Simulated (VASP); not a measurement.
A run of VASP 6.6.1 is set up as follows.

INCAR

```
ALGO = Normal ; EDIFF = 1E-6
ENCUT = 520 ; GGA = PE
ISIF = 2 ; ISMEAR = -1
LASPH = T ; LCHARG = F
LREAL = F ; LWAVE = F
NBANDS = 19 ; NELM = 60
PREC = Accurate ; SIGMA = 0.1
```

The input KPOINTS:

```
k-points
0
Gamma
  9 9 9
```

File POSCAR:

```
YTl
1.0
    3.8339860000      0.0000000000      0.0000000000
    0.0000000000      3.8339860000      0.0000000000
    0.0000000000      0.0000000000      3.8339860000
Y Tl
1 1
Direct
    0.5000000000      0.5000000000      0.5000000000
    0.0000000000      0.0000000000      0.0000000000
```

Potentials or basis: VASP PAW PBE potentials, release 64 (Y_sv, Tl_d).

Run with:

```console
$ cat potpaw_PBE.64/Y_sv/POTCAR potpaw_PBE.64/Tl_d/POTCAR > POTCAR
$ mpirun -np 1 vasp_std > vasp.out
```

(1) Predict the pressure.

(2) Predict the band gap on the k mesh.

## Answers

(1) -1.2 GPa.

(2) none (metal or under the smearing width).

The PBE single point behind this (2 atoms in its input) took 16 s (wall time) on one MPI rank of Intel Xeon 6975P-C (Granite Rapids). The host was shared, so the time is rough.
